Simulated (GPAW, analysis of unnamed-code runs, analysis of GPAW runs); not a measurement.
# Cr on the Ga site in GaP: charge-transition level, PBEsol (GPAW), part 5 of 6

Aim: the charge-transition level of the Cr on the Ga site in GaP, to be set beside the measurement. Set-up: PBEsol, plane waves 500 eV, 32-site cell, PBEsol lattice, k: the single point 1/4 1/4 1/4 then 2x2x2 shifted, dielectric constants 9.1 and 11.1 (handbook). The model is a cell of 32 host atoms with 1 Ga taken out and 1 Cr put in. The level is the Fermi energy at which two charge states have equal formation energy, after a correction for the images of the charge. A local or semilocal functional is the cheapest first rung.

GPAW 26.7.0; PBEsol, plane waves 500 eV, 32-site cell, PBEsol lattice, k: the single point 1/4 1/4 1/4 then 2x2x2 shifted, dielectric constants 9.1 and 11.1 (handbook).

So far: Starting point; Relaxation, charge +1; Single point, charge +1; Relaxation, charge 0; Single point, charge 0.

## (6) Relaxation, charge −1

Level of this step: GPAW plane-wave PAW DFT, PBEsol; relaxation of all atoms of a defect supercell (GPAW).

The input, run.py:

```python
import numpy as np
from ase.io import read, write
from ase.parallel import parprint, world
from gpaw import GPAW, PW
from gpaw import setup_paths
from ase.optimize import BFGS

setup_paths.insert(0, '.')
atoms = read('POSCAR')
magmoms = np.zeros(len(atoms))
magmoms[[6]] = 4 / 1
atoms.set_initial_magnetic_moments(magmoms)
calc = GPAW(mode=PW(500),
            xc='PBEsol',
            kpts=[[0.25, 0.25, 0.25]],
            charge=-1,
            occupations={'name': 'fermi-dirac', 'width': 0.01, 'fixmagmom': True},
            nbands=76,
            convergence={'density': 1e-05, 'forces': 0.001},
            maxiter=150,
            symmetry='off',
            txt='gpaw.txt')
atoms.calc = calc
opt = BFGS(atoms, trajectory='relax.traj', logfile='-')
done = opt.run(fmax=0.02, steps=80)
parprint('Converged:', done)
energy = atoms.get_potential_energy()
forces = atoms.get_forces()
parprint(f'Energy: {energy:.6f} eV, largest force {np.linalg.norm(forces, axis=1).max():.4f} eV/A')
calc.write('gs.gpw')
write('final.xyz', atoms)
parprint('Moments:', atoms.get_magnetic_moments().round(3))
for s in range(calc.get_number_of_spins()):
    parprint('Levels (eV), spin', s, calc.get_eigenvalues(kpt=0, spin=s)[-16:].round(3))
```

The input, POSCAR:

```
Ga Cr Ga P 
 1.0000000000000000
    -5.4810105820480155    5.4810105820480164   -5.4810105820480164
     5.4810105820480164    5.4810105820480164    5.4810105820480164
     5.4810105820480164   -5.4810105820480182   -5.4810105820480173
 Ga  Cr  Ga  P  
   6   1   9  16
Direct
 -0.0042520958956560  0.0009378446720697 -0.0038142689099134
 -0.0021723781377062  0.2541715213010817  0.7505205774461297
[... 3 atom lines left out ...]
  0.2558501459031435  0.2552159313724335  0.5031803908329608
  0.2540771936427594  0.4978906406511994  0.2518235379405976
  0.2526753113385893  0.7529576624487292  0.0064202430382977
  0.5017389475241842 -0.0016686347907905  0.5044952659930726
[... 1 atom line left out ...]
  0.4984552549823947  0.5033917785232755  0.0038921288620664
[... 2 atom lines left out ...]
  0.7544732495025496  0.2503626624057430  0.0049702306003868
[... 1 atom line left out ...]
  0.7486401581947785  0.7438821942742114  0.4979782759060307
[... 2 atom lines left out ...]
 -0.0056050569948060  0.4998653868693921  0.2474026143318283
[... 2 atom lines left out ...]
  0.2533314757739891  0.2471898886196644  0.2485822620288617
  0.2436658691920005  0.4970162602904565 -0.0040868122524678
[... 4 atom lines left out ...]
  0.5012121214605768  0.7554754021345762  0.4998450702853542
[... 3 atom lines left out ...]
  0.7532604993792119  0.7503085672334836  0.2468193984480606
```

Launch:

```
> gpaw-setup -f PBEsol Cr Ga P
> OMP_NUM_THREADS=1 mpirun -n 4 gpaw python run.py > stdout
```

Output:

```text
__  _  _
 | _ |_)|_||  |
 |__||  | ||/\| - 26.7.0

Input parameters:
  mode=PW(ecut=500.0),
  charge=-1,
  convergence={'density': 1e-05, 'forces': 0.001},
  kpts=KPoints(kpts=array([[0.25, 0.25, 0.25]])),
  maxiter=150,
  nbands=76,
  occupations=Occupations(name='fermi-dirac', width=0.01, fixmagmom=True),
  symmetry=Symmetry(point_group=False, time_reversal=False),
  xc=XC(name='PBEsol')

Diagonalizing LCAO Hamiltonian
Converting LCAO to pw mode

                                P
                              Ga

                                   Ga
                       Ga P
                           P   P
                            Cr
                   P            P
                Ga  Ga        Ga Ga   P
                     Ga P          Ga
            P             P  P
                           Ga
                 P             P
               Ga     P     Ga  Ga
                    Ga
                        P  P
                         Ga

Atoms  # Å, Bohr magnetons
|    | symbol |         x |         y |         z |    initial magnetic moments |
|----|--------|-----------|-----------|-----------|-----------------------------|
|  0 |     Ga |  0.007540 |  0.002741 |  0.049352 | ( 0.0000,  0.0000,  0.0000) |
|  1 |     Ga |  5.518635 | -2.732401 | -2.708588 | ( 0.0000,  0.0000,  0.0000) |
|  2 |     Ga |  5.522667 | -0.016093 | -0.022489 | ( 0.0000,  0.0000,  0.0000) |
|  3 |     Ga |  5.484135 |  2.718899 |  2.785487 | ( 0.0000,  0.0000,  0.0000) |
|  4 |     Ga |  2.768097 | -2.766611 | -5.448495 | ( 0.0000,  0.0000,  0.0000) |
|  5 |     Ga |  2.754461 |  0.043222 | -2.761413 | ( 0.0000,  0.0000,  0.0000) |
|  6 |     Cr |  2.716592 |  2.741296 | -0.043903 | ( 0.0000,  0.0000,  4.0000) |
|  7 |     Ga |  2.777242 |  5.476696 |  2.706863 | ( 0.0000,  0.0000,  0.0000) |
|  8 |     Ga |  0.005962 | -0.024253 | -5.524326 | ( 0.0000,  0.0000,  0.0000) |
|  9 |     Ga | -0.047984 |  2.726457 | -2.740935 | ( 0.0000,  0.0000,  0.0000) |
| 10 |     Ga |  0.048390 |  5.469801 |  0.005724 | ( 0.0000,  0.0000,  0.0000) |
| 11 |     Ga |  5.498986 |  2.711610 | -2.777138 | ( 0.0000,  0.0000,  0.0000) |
| 12 |     Ga | -2.760858 |  2.785855 | -5.475609 | ( 0.0000,  0.0000,  0.0000) |
| 13 |     Ga | -2.735794 |  5.480274 | -2.790277 | ( 0.0000,  0.0000,  0.0000) |
| 14 |     Ga |  2.718936 |  2.774537 | -5.451403 | ( 0.0000,  0.0000,  0.0000) |
| 15 |     Ga |  2.703346 |  5.451107 | -2.755503 | ( 0.0000,  0.0000,  0.0000) |
| 16 |      P |  4.086159 | -4.120962 | -4.153075 | ( 0.0000,  0.0000,  0.0000) |
| 17 |      P |  4.104493 | -1.414112 | -1.393428 | ( 0.0000,  0.0000,  0.0000) |
| 18 |      P |  4.126505 |  1.353030 |  1.414473 | ( 0.0000,  0.0000,  0.0000) |
| 19 |      P |  4.060891 |  4.109103 |  4.107516 | ( 0.0000,  0.0000,  0.0000) |
| 20 |      P |  1.335337 | -1.405973 | -4.108521 | ( 0.0000,  0.0000,  0.0000) |
| 21 |      P |  1.328820 |  1.380881 | -1.396144 | ( 0.0000,  0.0000,  0.0000) |
| 22 |      P |  1.366216 |  4.082086 |  1.411016 | ( 0.0000,  0.0000,  0.0000) |
| 23 |      P |  6.861592 |  1.351592 | -1.325030 | ( 0.0000,  0.0000,  0.0000) |
| 24 |      P | -1.370100 |  1.355885 | -4.062867 | ( 0.0000,  0.0000,  0.0000) |
| 25 |      P | -1.392024 |  4.150803 | -1.349699 | ( 0.0000,  0.0000,  0.0000) |
| 26 |      P |  4.123969 |  1.386673 | -4.156099 | ( 0.0000,  0.0000,  0.0000) |
| 27 |      P |  4.133276 |  4.148261 | -1.346036 | ( 0.0000,  0.0000,  0.0000) |
| 28 |      P | -4.135755 |  4.108348 | -4.153994 | ( 0.0000,  0.0000,  0.0000) |
| 29 |      P |  1.326662 |  1.380183 | -6.873652 | ( 0.0000,  0.0000,  0.0000) |
| 30 |      P |  1.392589 |  4.098235 | -4.153703 | ( 0.0000,  0.0000,  0.0000) |
| 31 |      P |  1.336640 |  6.888258 | -1.368999 | ( 0.0000,  0.0000,  0.0000) |

Unit cell  # Å
| periodic |         x |         y |         z |  lengths |     angles |
|----------|-----------|-----------|-----------|----------|------------|
|      yes | -5.481011 |  5.481011 | -5.481011 | 9.493389 | 109.471221 |
|      yes |  5.481011 |  5.481011 |  5.481011 | 9.493389 | 109.471221 |
|      yes |  5.481011 | -5.481011 | -5.481011 | 9.493389 | 109.471221 |

Number of symmetries: 1
Symmetry operations  # r_c * U_cc + t_c -> r_c
|   | kind |            matrix            |
|---|------|------------------------------|
| 0 |  E   |  1, 0, 0,  0, 1, 0,  0, 0, 1 |

BZ-sampling:
  Number of BZ points: 1
  Number of IBZ points: 1

K-points  # in reciprocal-cell coordinates
|   |                                coordinates |     weight |
|---|--------------------------------------------|------------|
| 0 | (  0.25000000,   0.25000000,   0.25000000) | 1.00000000 |

Plane wave coefficients: 16776
Cutoff: 500.0 eV

Spin-components: 2 (collinear spins)
Bands:           76
Projectors:      161
Spin-degeneracy: 1
Datatype:        complex128

Density:
  Valence electrons: 131.0
  Components: 2
  Grid points: [49 49 49]
  Charge: -1.0  # |e|

Potential:
  Grid points: [49 49 49]

species:
  Ga:
    name:    Gallium
    Z:       31.0
    valence: 3
    core:    28
    charge:  0.0  # [|e|]
    compensation charges:
      type: gauss
      rc: 0.37  # [Å]
      lmax: 2
    cutoffs:
      filter: 2.06  # [Å]
      core: 4.17  # [Å]
    projectors
    | kind |    occ | energy [eV] | rcut [Å] |
    |------|--------|-------------|----------|
    |   4s |  2.000 |      -8.959 |    1.164 |
    |   4p |  1.000 |      -2.572 |    1.164 |
    |    s |        |      18.252 |    1.164 |
    |    p |        |      24.640 |    1.164 |
    |    d |        |       0.000 |    1.164 |

    Using partial waves for Ga as LCAO basis

  Cr:
    name:    Chromium
    Z:       24.0
    valence: 6
    core:    18
    charge:  0.0  # [|e|]
    compensation charges:
      type: gauss
      rc: 0.35  # [Å]
      lmax: 2
    cutoffs:
      filter: 2.14  # [Å]
      core: 3.04  # [Å]
    projectors
    | kind |    occ | energy [eV] | rcut [Å] |
    |------|--------|-------------|----------|
    |   4s |  1.000 |      -4.015 |    1.164 |
    |   4p |  0.000 |      -0.955 |    1.217 |
    |   3d |  5.000 |      -2.928 |    1.111 |
    |    s |        |      23.196 |    1.164 |
    |    p |        |      26.257 |    1.217 |
    |    d |        |      24.283 |    1.111 |

    Using partial waves for Cr as LCAO basis

  P:
    name:    Phosphorus
    Z:       15.0
    valence: 5
    core:    10
    charge:  0.0  # [|e|]
    compensation charges:
      type: gauss
      rc: 0.30  # [Å]
      lmax: 2
    cutoffs:
      filter: 1.69  # [Å]
      core: 1.81  # [Å]
    projectors
[...]
|iter:   1| | -154.966269c| -4.91 |       |      |  +4.0002|
[...]
|iter:   4| | -154.966223c| -5.81 | -3.90 |      |  +4.0001|
|iter:   5| | -154.966217c| -6.16 | -4.03 |      |  +4.0001|
|iter:   6| | -154.966217c| -6.86 | -4.25 |      |  +4.0000|
|iter:   7| | -154.966217c| -7.75c| -4.61 |      |  +4.0000|
|iter:   8| | -154.966217c| -7.91c| -4.97 |      |  +4.0000|
|iter:   9| | -154.966217c| -8.05c| -5.37c|-1.79 |  +4.0000|
|iter:  10| | -154.966217c| -9.04c| -5.68c|-3.92c|  +4.0000|

Converged in 10 steps
Energy contributions relative to reference atoms: (reference = -969809.922901)

Energy contributions:
  Kinetic:         361.463622
  Coulomb:        -309.368242
  Zero:              0.233384
  External:          0.000000
  Xc:             -207.294979
  Entropy:          -0.000004
  Spinorbit:         0.000000
  ----------------------------
  Free energy:    -154.966219
  Extrapolated:   -154.966217

dipole moment: (-4.864543, 54.166138, 57.237325)  # |e|*Ang

Total magnetic moment: (0.000000, 0.000000, 4.000000)

Local magnetic moments
|        x |        y |         z |
|----------|----------|-----------|
[...]
Fermi levels: 5.649, 4.473
Eigenvalues  # (at kpt = [0.250, 0.250, 0.250])
| band index |      eig [eV] | occ [0-1] |      eig [eV] | occ [0-1] |
|------------|---------------|-----------|---------------|-----------|
[...]
|        ... |               |           |               |           |
[...]
|        ... |               |           |               |           |
[...]
Gap: 0.226 eV
Transition (v -> c):
  (s=0, k=0, n=67, [0.25, 0.25, 0.25]) -> (s=0, k=0, n=68, [0.25, 0.25, 0.25])
No difference between direct/indirect transitions

Forces  # eV/Ang
|        x |        y |        z |
|----------|----------|----------|
[...]
P
                              Ga

                                   Ga
                       Ga P
                           P   P
                            Cr
                   P            P
                Ga  Ga  P     Ga Ga
                     Ga            Ga P
            P             P  P
                          Ga
                 P             P
               Ga     P     Ga  Ga
                    Ga
                        P  P
                         Ga

Atoms  # Å, Bohr magnetons
|    | symbol |         x |         y |         z |    initial magnetic moments |
|----|--------|-----------|-----------|-----------|-----------------------------|
[...]
|  6 |     Cr |  2.737504 |  2.737331 | -0.004893 | ( 0.0000,  0.0000,  2.9028) |
[...]
|  8 |     Ga | -0.018636 | -0.056126 | -5.509865 | ( 0.0000,  0.0000,  0.0119) |
|  9 |     Ga | -0.045111 |  2.716211 | -2.787342 | ( 0.0000,  0.0000,  0.0115) |
| 10 |     Ga |  0.010454 |  5.424900 |  0.023438 | ( 0.0000,  0.0000,  0.0118) |
| 11 |     Ga |  5.521206 |  2.761035 | -2.786517 | ( 0.0000,  0.0000,  0.0115) |
| 12 |     Ga | -2.744620 |  2.737276 | -5.483187 | ( 0.0000,  0.0000,  0.0022) |
| 13 |     Ga | -2.717244 |  5.532559 | -2.757013 | ( 0.0000,  0.0000,  0.0119) |
| 14 |     Ga |  2.737155 |  2.737662 | -5.483704 | ( 0.0000,  0.0000,  0.0023) |
| 15 |     Ga |  2.764537 |  5.425179 | -2.727456 | ( 0.0000,  0.0000,  0.0119) |
[...]
| 24 |      P | -1.404191 |  1.324650 | -4.143281 | ( 0.0000,  0.0000,  0.0110) |
| 25 |      P | -1.383604 |  4.106215 | -1.388340 | ( 0.0000,  0.0000,  0.0023) |
| 26 |      P |  4.121324 |  1.368916 | -4.122870 | ( 0.0000,  0.0000,  0.0023) |
| 27 |      P |  4.126327 |  4.018411 | -1.392062 | ( 0.0000,  0.0000, -0.0196) |
| 28 |      P | -4.083153 |  4.152792 | -4.143694 | ( 0.0000,  0.0000,  0.0110) |
| 29 |      P |  1.352211 |  1.368570 | -6.842764 | ( 0.0000,  0.0000,  0.0024) |
| 30 |      P |  1.353127 |  4.108059 | -4.123172 | ( 0.0000,  0.0000,  0.0023) |
| 31 |      P |  1.396844 |  6.806042 | -1.342958 | ( 0.0000,  0.0000,  0.0110) |

Unit cell  # Å
| periodic |         x |         y |         z |  lengths |     angles |
|----------|-----------|-----------|-----------|----------|------------|
|      yes | -5.481011 |  5.481011 | -5.481011 | 9.493389 | 109.471221 |
|      yes |  5.481011 |  5.481011 |  5.481011 | 9.493389 | 109.471221 |
|      yes |  5.481011 | -5.481011 | -5.481011 | 9.493389 | 109.471221 |

convergence criteria:
- Maximum integral of absolute [dens]ity change: 1e-05 electrons / valence electron
- Maximum change in the atomic [forces] across last 2 cycles: 0.001 eV/Ang OR
Maximum error relative to the maximum force is below inf
- Maximum [total energy] change in last 3 cyles: 0.0005 eV / valence electron
- Maximum integral of absolute [eigenst]ate change: 4e-08 eV^2 / valence electron
maximum number of iterations: 150

SCF iterations
|iter     | |      energy | eigst |  dens |force |  magmom |
|---------|-|-------------|-------|-------|------|---------|
|iter:   1| | -154.966367c| -5.25 |       |      |  +4.0000|
|iter:   2| | -154.966355c| -6.59 | -3.59 |      |  +4.0000|
|iter:   3| | -154.966325c| -5.92 | -3.65 |      |  +4.0000|
|iter:   4| | -154.966325c| -6.06 | -4.05 |      |  +4.0000|
|iter:   5| | -154.966322c| -6.41 | -4.20 |      |  +4.0000|
|iter:   6| | -154.966322c| -7.17 | -4.41 |      |  +4.0000|
|iter:   7| | -154.966322c| -7.77c| -4.72 |      |  +4.0000|
|iter:   8| | -154.966322c| -8.34c| -5.07c|-1.89 |  +4.0000|
|iter:   9| | -154.966322c| -8.55c| -5.43c|-3.77c|  +4.0000|

Converged in 9 steps
Energy contributions relative to reference atoms: (reference = -969809.922901)

Energy contributions:
  Kinetic:         361.449229
  Coulomb:        -309.355659
  Zero:              0.233410
  External:          0.000000
  Xc:             -207.293301
  Entropy:          -0.000004
  Spinorbit:         0.000000
  ----------------------------
  Free energy:    -154.966324
  Extrapolated:   -154.966322

dipole moment: (-4.874381, 54.186065, 57.203363)  # |e|*Ang

Total magnetic moment: (0.000000, 0.000000, 4.000000)

Local magnetic moments
|        x |        y |         z |
|----------|----------|-----------|
[...]
Fermi levels: 5.649, 4.473
Eigenvalues  # (at kpt = [0.250, 0.250, 0.250])
| band index |      eig [eV] | occ [0-1] |      eig [eV] | occ [0-1] |
|------------|---------------|-----------|---------------|-----------|
[...]
|        ... |               |           |               |           |
[...]
|         67 |         5.532 |     1.000 |         6.737 |     0.000 |
|         68 |         5.760 |     0.000 |         6.737 |     0.000 |
|         69 |         6.747 |     0.000 |         6.820 |     0.000 |
|         70 |         6.747 |     0.000 |         6.820 |     0.000 |
|         71 |         6.777 |     0.000 |         6.830 |     0.000 |
|         72 |         6.889 |     0.000 |         6.927 |     0.000 |
|         73 |         7.021 |     0.000 |         7.049 |     0.000 |
|        ... |               |           |               |           |
|         75 |         7.031 |     0.000 |         7.051 |     0.000 |

Gap: 0.228 eV
Transition (v -> c):
  (s=0, k=0, n=67, [0.25, 0.25, 0.25]) -> (s=0, k=0, n=68, [0.25, 0.25, 0.25])
No difference between direct/indirect transitions

Forces  # eV/Ang
|        x |        y |        z |
|----------|----------|----------|
[...]
| -0.00095 | -0.00452 |  0.00284 |  # P   24
|  0.00437 |  0.00740 |  0.00174 |  # P   25
|  0.00446 | -0.00156 | -0.00057 |  # P   26
| -0.00037 | -0.00121 |  0.00933 |  # P   27
| -0.00664 | -0.00402 | -0.00407 |  # P   28
| -0.00167 |  0.00439 | -0.00820 |  # P   29
|  0.00226 |  0.00179 | -0.00722 |  # P   30
| -0.00358 | -0.00312 |  0.00057 |  # P   31

# Writing to gs.gpw (mode='')
```

The steps of the relaxation:

```tsv
step	energy less that of the first step (eV)
0	0.0000
1	-0.2500
2	-0.5552
3	-0.5678
4	-0.6020
5	-0.6127
6	-0.6211
7	-0.6256
8	-0.6314
9	-0.6350
10	-0.6388
11	-0.6430
12	-0.6471
13	-0.6493
14	-0.6501
15	-0.6505
16	-0.6510
17	-0.6515
18	-0.6518
19	-0.6521
20	-0.6523
21	-0.6524
```

The atoms that moved most (Å):

```tsv
atom	dx	dy	dz	length
P28	-0.007	-0.130	-0.046	0.138
P19	-0.002	0.106	-0.028	0.110
P32	0.060	-0.082	0.026	0.105
Ga3	-0.061	0.068	0.048	0.103
P18	-0.027	0.084	0.051	0.102
Ga1	0.003	0.050	-0.078	0.093
P25	-0.034	-0.031	-0.080	0.093
Ga8	-0.067	-0.053	0.017	0.087
```

Final coordinates:

```xyz
32
Lattice="-5.4810 5.4810 -5.4810 5.4810 5.4810 5.4810 5.4810 -5.4810 -5.4810" Properties=species:S:1:pos:R:3 pbc="T T T"
Ga    0.0107    0.0526   -0.0291
Ga    5.4353   -2.7209   -2.7012
Ga    5.4616    0.0521    0.0255
Ga    5.5214    2.7169    2.7795
Ga    2.7372   -2.7429   -5.4851
Ga    2.7106    0.0505   -2.7274
Cr    2.7375    2.7373   -0.0049
Ga    2.7103    5.4236    2.7237
Ga   -0.0186   -0.0561   -5.5099
Ga   -0.0451    2.7162   -2.7873
Ga    0.0105    5.4249    0.0234
Ga    5.5212    2.7610   -2.7865
Ga   -2.7446    2.7373   -5.4832
Ga   -2.7172    5.5326   -2.7570
Ga    2.7372    2.7377   -5.4837
Ga    2.7645    5.4252   -2.7275
P     4.0966   -4.1112   -4.0985
P     4.0776   -1.3305   -1.3420
P     4.1242    1.4592    1.3867
P     4.1228    4.1062    4.1186
P     1.3783   -1.3737   -4.1004
P     1.3479    1.4576   -1.3916
P     1.3493    4.0173    1.3839
P     6.8578    1.3689   -1.3878
P    -1.4042    1.3246   -4.1433
P    -1.3836    4.1062   -1.3883
P     4.1213    1.3689   -4.1229
P     4.1263    4.0184   -1.3921
P    -4.0832    4.1528   -4.1437
P     1.3522    1.3686   -6.8428
P     1.3531    4.1081   -4.1232
P     1.3968    6.8060   -1.3430
```

Neighbours of Cr7 at the end:

```tsv
atom	distance (Å)
P22	2.343
P19	2.344
P23	2.344
P28	2.344
Ga3	3.825
Ga6	3.825
Ga16	3.826
Ga1	3.827
Ga9	3.827
Ga11	3.829
Ga14	3.829
Ga8	3.829
```

This step gave:

* total moment: 4.000 μB

From the first step to the last the energy fell by 0.652 eV, and the largest move was 0.14 Å (P28). Judged within 0.08 Å, the space group went from P1 to I-42m.

(Continued in part 6 of 6.)

[Logs are printed without paths, hosts, clocks, repeated set-up lines and the standing remarks that a program may print on its own settings, such as how far it seeks lower states.]

[Hosts, paths, dates, database ids (printed as entryN), source tags and the programs' standing remarks are cut or masked in the printed files.]

[For some hosts the program warned that the k-mesh of the response run may be too coarse for force constants and the static dielectric constant; such warnings are not shown here.]
